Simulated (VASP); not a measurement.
WSe2, 6 atoms in the cell. The cell holds a slab with vacuum, 6 atoms: a = 3.287 Å, b = 3.287 Å, c = 26.184 Å, α = 90.00°, β = 90.00°, γ = 60.00°. The cell was built by a generator and needn't be a form met in nature.

| Item | Value |
| --- | --- |
| Program | VASP 6.6.1 |
| Task | single point |
| Functional | PBE |
| Potentials or basis | VASP PAW PBE potentials, release 64 (Se, W_sv) |
| Cutoff | 520 eV |
| k mesh | 12 × 12 × 1 |
| Occupations | gaussian, width 0.05 eV |
| Spin | spin-orbit coupling, no magnetisation |
| Dipole correction | yes |
| Further INCAR settings | ALGO = Normal; EDIFF = 1e-07; NBANDS = 68 |

Potentials or basis: VASP PAW PBE potentials, release 64 (Se, W_sv).

The run is started by

```bash
$ cat potpaw_PBE.64/Se/POTCAR potpaw_PBE.64/W_sv/POTCAR > POTCAR
$ mpirun -np 1 vasp_ncl > vasp.out
```

Hardware: 1 thread of Intel(R) Xeon(R) 6975P-C (Granite Rapids), on a shared host.

**Question.** Estimate the wall time of this run.

**Answer.** It took 20 min on 1 thread of Intel(R) Xeon(R) 6975P-C (Granite Rapids) (shared host), peak memory 1.2 GiB. Counts: scf iterations 27, k points 31.
